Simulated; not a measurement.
## V: levels along high-symmetry lines

```
V
1.0
     0.00000    2.73348    2.73348
     2.73348    0.00000    2.73348
     2.73348    2.73348    0.00000
V
2
Cartesian
  0.0000 0.0000 0.0000
  1.3667 1.3667 1.3667
```

Atom numbers follow the list: V1, V2.

Conventional cell: a = 5.467 Å, b = 5.467 Å, c = 5.467 Å, α = 90.00°, β = 90.00°, γ = 90.00°. V (atom 1) is surrounded by 4 V at 2.37 Å.

The cell was built from the diamond type and relaxed in the same program, and has space group Fd-3m; it needn't be a known or the stable phase.

Runs of this kind can end on a higher state of the open shell or of the magnetic order, so this needn't be the ground state of the method.

Level of theory: DFT, r2SCAN, all-electron LAPW, scalar-relativistic.

Numerical set-up: a Γ-centred 10×10×10 k mesh, Fermi–Dirac smearing of 0.08 eV, basis error target 1 meV/atom, spin-polarised from start moments V1 1.5, V2 1.5 μB, ending with a cell moment of 4.53 μB.

Points in fractions of the reciprocal vectors of this cell: Γ (0, 0, 0), X (0.5, 0, 0.5), U (0.625, 0.25, 0.625), K (0.375, 0.375, 0.75), L (0.5, 0.5, 0.5), W (0.5, 0.25, 0.75). The path joins them by straight lines in the order Γ–X–U–K–Γ–L–W–X; legs that retrace an earlier one aren't tabulated. Energies are in eV from the Fermi level.

**Question.** List the spin-down levels at X between -14 and 1 eV.

**Answer.** -1.95 (×2), 0.88 (×2).

**Question.** List the spin-up levels at X between -14 and 1 eV.

**Answer.** -3.12 (×2), -2.32 (×2), -1.66 (×2), 0.00 (×2).

**Question.** List the spin-up levels at L between -14 and 1 eV.

**Answer.** -3.42, -2.54, -2.39 (×2), -2.08 (×2), -1.43, 0.90 (×2).

**Question.** What is the band gap?

**Answer.** none: bands cross the Fermi level, a metal.

The run behind this (2 atoms in its input) took 4.1 min of wall time on one thread (processor not recorded). The program was a development build.
